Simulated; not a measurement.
## Structures of CuSi3: which is lowest?

Plane-wave DFT with scalar-relativistic PAW potentials, cutoff 420 eV, Γ-centred meshes chosen by cell and gap, Gaussian smearing with energies taken to zero width. Every cell was relaxed (cell and atoms) in a run of its own, within the symmetry of its start. Functional: PBE.

Relaxed structures (starts from databases or built by putting these elements on another compound's sites):
A. P6_3/mmc, 8 atoms in the computed cell, a = 4.194 Å, c = 7.952 Å; sites (symmetry × multiplicity) Si -6m2 × 2 + 3m. × 4, Cu -6m2 × 2; start: built
B. Fm-3m, 4 atoms in the computed cell, a = 6.102 Å; sites (symmetry × multiplicity) Si -43m × 8 + m-3m × 4, Cu m-3m × 4; start: built
C. I4/mmm, 4 atoms in the computed cell, a = 3.964 Å, c = 7.093 Å; sites (symmetry × multiplicity) Si -4m2 × 4 + 4/mmm × 2, Cu 4/mmm × 2; start: built
D. Pm-3m, 4 atoms in the computed cell, a = 3.828 Å; sites (symmetry × multiplicity) Si 4/mm.m × 3, Cu m-3m × 1; start: built

Question: Rank them by energy. Could pressure change the order?

Answer:
| structure | group | E − E(lowest) (meV/atom) | V (Å³/atom) | gap on mesh (eV) |
| --- | --- | --- | --- | --- |
| C | I4/mmm | 0.0 | 13.93 | 0.00 |
| D | Pm-3m | 16.3 | 14.02 | 0.00 |
| B | Fm-3m | 61 | 14.20 | 0.00 |
| A | P6_3/mmc | 94 | 15.14 | 0.00 |

C is lowest, 16 meV/atom under D. The lowest is also the densest of these, so pressure wouldn't bring one of the others in at first order. Other structures may lie lower than all of these, and vibrations aren't counted.

Run times: 4 timed runs behind this (PBE cell relaxation; inputs of 4 to 8 atoms) took 19 s to 7.5 min of wall time each, on one thread (processor not recorded). The program was a development build.
